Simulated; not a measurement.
Theory: DFT PBE, scalar-relativistic, plane waves, PAW. All cells share a 420 eV cutoff and Γ-centred k meshes spaced at most about 0.3 Å⁻¹ (about 0.25 or finer for metals, 2π included). Spin is collinear in cells that carry moments; the others ran without spin or lost their moments.

Temperature and zero-point effects are left out.

Task: Which of these relaxed structures of ScAl4As is the lowest in energy?
A.
(no moments)
Space group P6/mmm (No. 191). a = 4.672 Å, b = 4.672 Å, c = 5.735 Å, α = 90.00°, β = 90.00°, γ = 120.00°
```tsv
atom	site	symmetry	x	y	z
Sc	1a	6/mmm	0.0000	0.0000	0.0000
Al	4h	3m.	0.3333	0.6667	0.7383
As	1b	6/mmm	0.0000	0.0000	0.5000
```

B.
(no moments)
Space group F-43m (No. 216). a = 7.571 Å, b = 7.571 Å, c = 7.571 Å, α = 90.00°, β = 90.00°, γ = 90.00°
| atom | site | symmetry | x | y | z |
| --- | --- | --- | --- | --- | --- |
| Sc | 4a | -43m | 0.0000 | 0.0000 | 0.0000 |
| Al | 16e | .3m | 0.1256 | 0.3744 | 0.8744 |
| As | 4c | -43m | 0.2500 | 0.2500 | 0.2500 |

C.
(parallel moments up to 0.4 μB)
Space group P4/mmm (No. 123). a = 6.202 Å, b = 6.202 Å, c = 3.753 Å, α = 90.00°, β = 90.00°, γ = 90.00°
```tsv
atom	site	symmetry	x	y	z
Sc	1b	4/mmm	0.0000	0.0000	0.5000
Al	4o	m2m.	0.8042	0.5000	0.5000
As	1c	4/mmm	0.5000	0.5000	0.0000
```

D.
(no moments)
Space group F-43m (No. 216). a = 9.060 Å, b = 9.060 Å, c = 9.060 Å, α = 90.00°, β = 90.00°, γ = 90.00°
| atom | site | symmetry | x | y | z |
| --- | --- | --- | --- | --- | --- |
| Sc | 4b | -43m | 0.5000 | 0.0000 | 0.0000 |
| Al | 16e | .3m | 0.0995 | 0.0995 | 0.9005 |
| As | 4d | -43m | 0.2500 | 0.2500 | 0.7500 |

Result: A. The next of these, B, lies 16 meV/atom higher. All come from invented guesses.

The k mesh leaves some 4 meV/atom of noise in the energy of each metallic cell. Another magnetic order may lie lower. Cells relaxed within their symmetry can be saddle points. Some candidate types were left out of the draw beforehand, so a known form may be missing.
